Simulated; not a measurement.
# Structure relaxation of Be₃Te

Computed with DFT r2SCAN, scalar-relativistic, plane waves, PAW. Cutoff 500 eV, Γ-centred k mesh, Gaussian smearing, no spin polarisation in the final step.

The start puts Be₃Te on the Na3As structure type (P6_3/mmc, No. 194), with Te in place of As, Be in place of Na, at a guessed volume.

```
CELL_PARAMETERS angstrom
4.39882 0.00000 0.00000
-2.19941 3.80949 0.00000
0.00000 0.00000 7.68485
ATOMIC_POSITIONS crystal
Be 0.00000 0.00000 0.25000
Be 0.00000 0.00000 0.75000
Be 0.33333 0.66667 0.58330
Be 0.66667 0.33333 0.08330
Be 0.33333 0.66667 0.91670
Be 0.66667 0.33333 0.41670
Te 0.33333 0.66667 0.25000
Te 0.66667 0.33333 0.75000
```

Cell and atoms relax at zero pressure; the relaxation can't lower the symmetry of the start. After a coarse first stage the cell is made exact in the group found at 0.06 Å.

Energies over the elements count from the elements' standard structures at the same level, with no empirical corrections.

(1) Which crystal results?

(2) What are its volume, energy, density and gap?

Results:

(1) It keeps P6_3/mmc (No. 194). The result has the Na3As structure. Conventional cell: a = 4.476 Å, c = 7.149 Å. Be on Wyckoff site b (2 atoms of the primitive cell) is coordinated by 3 Te at 2.58 Å and 6 Be at 2.79 Å; around Be on Wyckoff site f (4 atoms of the primitive cell) lie 1 Be at 2.08 Å; Te has 5 Be at 2.53–2.58 Å and 6 Be at 2.79 Å.

```
Be Te
1.0
     4.47580    0.00000    0.00000
    -2.23790    3.87616    0.00000
     0.00000    0.00000    7.14940
Be Te
6 2
Cartesian
  0.0000 0.0000 1.7874
  0.0000 0.0000 5.3621
  0.0000 2.5841 4.3213
  2.2379 1.2921 0.7465
  0.0000 2.5841 6.4029
  2.2379 1.2921 2.8282
  0.0000 2.5841 1.7874
  2.2379 1.2921 5.3621
```

(2) The volume per atom is 15.50 Å³. The density is 4.14 g/cm³. The energy over the elements is 1.15 eV/atom and the gap on the 12×12×6 mesh is 0 eV (a metal).

The final run used a 12×12×6 mesh on its 8-atom cell and 0.10 eV smearing. For metals, differences of a few meV/atom aren't resolved. Spin–orbit coupling is left out. Symmetry constrained the relaxation, so the result can be a saddle point.

Cost: 4 runs of about 6.7 core-minutes in all, on Intel Xeon Processor @ 2.70GHz (shared hosts).